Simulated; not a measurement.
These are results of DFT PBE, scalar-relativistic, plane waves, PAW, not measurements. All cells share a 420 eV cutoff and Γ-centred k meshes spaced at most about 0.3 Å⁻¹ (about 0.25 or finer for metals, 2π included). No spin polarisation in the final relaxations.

These are static total energies at zero pressure.

Two forms of ZnCd3Te4 were relaxed alike.

A.

```cif
data_structure
_symmetry_space_group_name_H-M 'Cmmm'
_symmetry_Int_Tables_number 65
_cell_length_a 8.6839
_cell_length_b 12.1347
_cell_length_c 4.2903
_cell_angle_alpha 90.000
_cell_angle_beta 90.000
_cell_angle_gamma 90.000
_cell_volume 452.09
loop_
_atom_site_label
_atom_site_type_symbol
_atom_site_symmetry_multiplicity
_atom_site_Wyckoff_symbol
_atom_site_fract_x
_atom_site_fract_y
_atom_site_fract_z
_atom_site_occupancy
Zn1 Zn 2 b 0.50000 0.00000 0.00000 1
Cd1 Cd 2 a 0.00000 0.00000 0.00000 1
Cd2 Cd 4 f 0.25000 0.25000 0.50000 1
Te1 Te 4 i 0.50000 0.78173 0.00000 1
Te2 Te 4 h 0.76519 0.00000 0.50000 1
```

B.

```cif
data_structure
_symmetry_space_group_name_H-M 'P-4m2'
_symmetry_Int_Tables_number 115
_cell_length_a 4.5959
_cell_length_b 4.5959
_cell_length_c 13.0605
_cell_angle_alpha 90.000
_cell_angle_beta 90.000
_cell_angle_gamma 90.000
_cell_volume 275.87
loop_
_atom_site_label
_atom_site_type_symbol
_atom_site_symmetry_multiplicity
_atom_site_Wyckoff_symbol
_atom_site_fract_x
_atom_site_fract_y
_atom_site_fract_z
_atom_site_occupancy
Zn1 Zn 1 a 0.00000 0.00000 0.00000 1
Cd1 Cd 2 f 0.50000 0.50000 0.75895 1
Cd2 Cd 1 d 0.00000 0.00000 0.50000 1
Te1 Te 2 g 0.50000 0.00000 0.62949 1
Te2 Te 2 g 0.50000 0.00000 0.11099 1
```

Question: Which would you expect to be lower, and how large is the difference?

Answer: B is lower, by 197 meV/atom. A has Zn and Cd ordered on rock salt sites, space group Cmmm (No. 65), 28.3 Å³/atom and no gap on its mesh; B has Zn and Cd ordered on zinc blende sites, space group P-4m2 (No. 115), 34.5 Å³/atom and a gap of 0.64 eV. Counting Te atoms around Cd and Zn (those within 1.25 times the shortest such distance or 1.15 times the sum of covalent radii; a plus sign parts nearer from farther groups; a slash parts the counts of unlike sites), A has Zn 2+4, Cd 4+2/6 and B has Zn 4, Cd 4. The lower one is the more open, so pressure narrows the difference. In A, Zn has 2 Te at 2.65 Å and 4 Te at 3.15 Å; Cd on a site of symmetry mmm has 4 Te at 2.96 Å and 2 Te at 3.42 Å; Te on a site of symmetry m2m is surrounded by 1 Zn at 2.65 Å, 4 Cd at 3.08 Å and 1 Cd at 3.42 Å; 2 more sites not described. In B, Zn is surrounded by 4 Te at 2.72 Å; around Cd on a site of symmetry 2mm lie 4 Te at 2.85–2.86 Å; Te on its first site is surrounded by 4 Cd at 2.85 Å; 2 more sites not described. Both come from invented guesses.

These runs have no spin–orbit coupling, which can matter for Te. Kohn–Sham gaps at this level usually fall short of measured ones. The missing spin–orbit coupling can work the other way here. Cells relaxed within their symmetry can be saddle points.

Of two of the runs behind this (PBE cell relaxation; inputs of 8 atoms), the shorter took 2.9 min of wall time and the longer 28 min, on one thread of Intel Xeon at 2.7 GHz. Launch command: `dft run input.yaml --threads 1 --pin off --max-ram 2560MiB --backend cpu --events-out ev --progress --plain --runs-dir out`. The hosts were shared, so the times are rough. The program was a development build.
